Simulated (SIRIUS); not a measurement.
TePd:

```
Pd Te
1.0
     3.63109    0.00000    0.00000
     0.00000    3.63109    0.00000
     0.00000    0.00000    3.63109
Pd Te
1 1
Direct
  0.00000 0.00000 0.00000
  0.50000 0.50000 0.50000
```

Measurements of this composition are mostly on another form, of space group No. 194.

| Quantity | Value |
| --- | --- |
| Program | SIRIUS 7.10.0 |
| Task | single point |
| Functional | PBE |
| Potentials or basis | PseudoDojo 0.4.1 PBE standard (scalar relativistic) |
| Cutoff | 1127 eV |
| Density cutoff | 4507 eV |
| k mesh | 7 × 7 × 7 |
| Occupations | fermi-dirac, width 0.05 eV |
| Spin | no spin polarisation |

On this cell: pressure -10.5 GPa; largest force zero by symmetry; band gap on the k mesh none (metal or under the smearing width).

The same run follows on a disturbed copy (atoms moved at random, drawn with an rms of 0.05 Å):

```
CELL_PARAMETERS angstrom
3.63109 0.00000 0.00000
0.00000 3.63109 0.00000
0.00000 0.00000 3.63109
ATOMIC_POSITIONS crystal
Pd 0.00906 0.00193 0.99742
Te 0.48858 0.50160 0.50026
```

Q: What changes?

A: The energy (extrapolated to zero smearing) moves by -1.2 meV/atom; pressure -10.4 GPa; largest force 0.067 eV/Å; band gap on the k mesh none (metal or under the smearing width).

Forces on the atoms (eV/Å):
```
Pd   0.066  0.001 -0.009
Te  -0.066 -0.001  0.009
```

The energy falls, though the first cell shows no forces: that form is unstable against this distortion, unless noise or another electronic state is at work.

Caveats: this set's palladium file may shift the pressure by some GPa.

Time and hardware: of two timed runs behind this (PBE single point; inputs of 2 atoms), the shorter took 52 s of wall time and the longer 7.2 min, on one thread of Arm Neoverse V2. The hosts were shared with other jobs.
